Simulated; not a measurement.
All numbers below come from an electronic-structure code, DFT PBE, scalar-relativistic, plane waves, PAW. Settings: cutoff 420 eV, Γ-centred meshes spaced at most about 0.3 Å⁻¹, and about 0.25 Å⁻¹ or finer for metals (2π included), Gaussian smearing. Cells run with spin keep no moment; the others have no spin polarisation.

Temperature and zero-point effects are left out.

Two relaxed structures of NbGaNiP₃:

A.

```
CELL_PARAMETERS angstrom
5.50395 0.00000 0.00000
-2.75197 4.76656 0.00000
0.00000 0.00000 3.68143
ATOMIC_POSITIONS crystal
Nb 0.00000 0.00000 0.00000
Ga 0.33333 0.66667 0.00000
Ni 0.66667 0.33333 0.00000
P 0.80977 0.61954 0.50000
P 0.38046 0.19023 0.50000
P 0.80977 0.19023 0.50000
```

B.

```
CELL_PARAMETERS angstrom
2.59174 -4.59467 0.00000
2.59174 4.59467 0.00000
0.00000 0.00000 4.88300
ATOMIC_POSITIONS crystal
Nb 0.50000 0.50000 0.50000
Ga 0.00000 0.00000 0.00000
Ni 0.00000 0.00000 0.50000
P 0.77064 0.22936 0.50000
P 0.22936 0.77064 0.50000
P 0.50000 0.50000 0.00000
```

Question: Which form is favoured at zero pressure, and by what margin per atom?

Answer: A is lower, by 179 meV/atom. A has space group P-6m2 (No. 187), 16.1 Å³/atom and no gap on its mesh; B has space group Cmmm (No. 65), 19.4 Å³/atom and no gap. Counting P atoms around Ga, Nb and Ni (those within 1.25 times the shortest such distance or 1.15 times the sum of covalent radii; a plus sign parts nearer from farther groups; the shortest distance is added where it is long for a bond), A has Nb 6, Ga 12 from 3.3 Å, Ni 6 and B has Nb 4, Ga 2+4, Ni 2. A holds P–P units of three or more atoms (shortest 2.36 Å); in B the shortest P–P distance is 2.62 Å, near bonding range too. The denser one is the lower, and pressure would at first widen the difference. In A, around Nb lie 6 P at 2.58 Å, 3 Ga at 3.18 Å and 3 Ni at 3.18 Å; Ga is surrounded by 3 Ni at 3.18 Å, 3 Nb at 3.18 Å and 12 P at 3.32 Å; Ni has 6 P at 2.29 Å, 3 Ga at 3.18 Å and 3 Nb at 3.18 Å; P is surrounded by 2 Ni at 2.29 Å, 2 P at 2.36 Å, 2 Nb at 2.58 Å, 2 P at 3.14 Å and 4 Ga at 3.32 Å. In B, Nb has 4 P at 2.44–2.49 Å and 2 Ni at 2.59 Å; Ga is surrounded by 2 Ni at 2.44 Å, 2 P at 2.59 Å and 4 P at 3.23 Å; Ni is surrounded by 2 P at 2.11 Å, 2 Ga at 2.44 Å and 2 Nb at 2.59 Å; P on a site of symmetry m2m has 1 Ni at 2.11 Å, 1 Nb at 2.49 Å and 2 P at 2.62 Å; 1 more site not described. Both come from invented guesses.

A magnetic state wasn't ruled out in cells without spin, among them P-6m2. Cells relaxed within their symmetry can be saddle points.
